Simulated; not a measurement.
Structure optimisation: tantalum, dhcp

These are results of DFT, revPBE, plane waves (420 eV) with PAW, scalar-relativistic, not measurements. (PAW data from PBE, frozen cores regenerated.)

k-point mesh 12×12×4, Fermi-Dirac smearing 0.1 eV, no spin polarisation. Cell and atoms relax.

Starting structure:

```yaml
crystal:
  lattice:
    - [2.94513, 0.00000, 0.00000]
    - [-1.47256, 2.55056, 0.00000]
    - [0.00000, 0.00000, 9.61879]
  atoms:
    - { symbol: Ta, position: [0.00000, 0.00000, 0.00000] }
    - { symbol: Ta, position: [0.00000, 0.00000, 0.50000] }
    - { symbol: Ta, position: [0.33333, 0.66667, 0.25000] }
    - { symbol: Ta, position: [0.66667, 0.33333, 0.75000] }
```

**Question.** What cell does the relaxation end in?

**Answer.** P6_3/mmc with a = 2.954 Å, c = 10.075 Å (c/a = 3.410); 19.03 Å³ per atom against 18.06 at the start (5.4 %).

**Question.** How much energy does the relaxation gain?

**Answer.** 39.0 meV per atom.

Path of the relaxation (the plane waves are chosen anew near the end, which can shift the energy a little):

```tsv
step	E − E(final) (meV/atom)	V (Å³/atom)	P (GPa)	max force (eV/Å)
0	38.97	18.063	10.79	0.000
1	34.71	20.092	-9.10	0.000
2	2.71	19.133	-0.96	0.000
3	1.31	19.017	0.15	0.000
4	0.61	19.036	-0.05	0.000
5	0.55	19.031	0.00	0.000
6	0.00	19.031	0.03	0.000
7	0.00	19.034	0.00	0.000
8	0.00	19.034	0.00	0.000
```

Run time: the revPBE relaxation behind this (4 atoms in its input) needed 31 s on 2 threads (processor not recorded). The program was a development build.
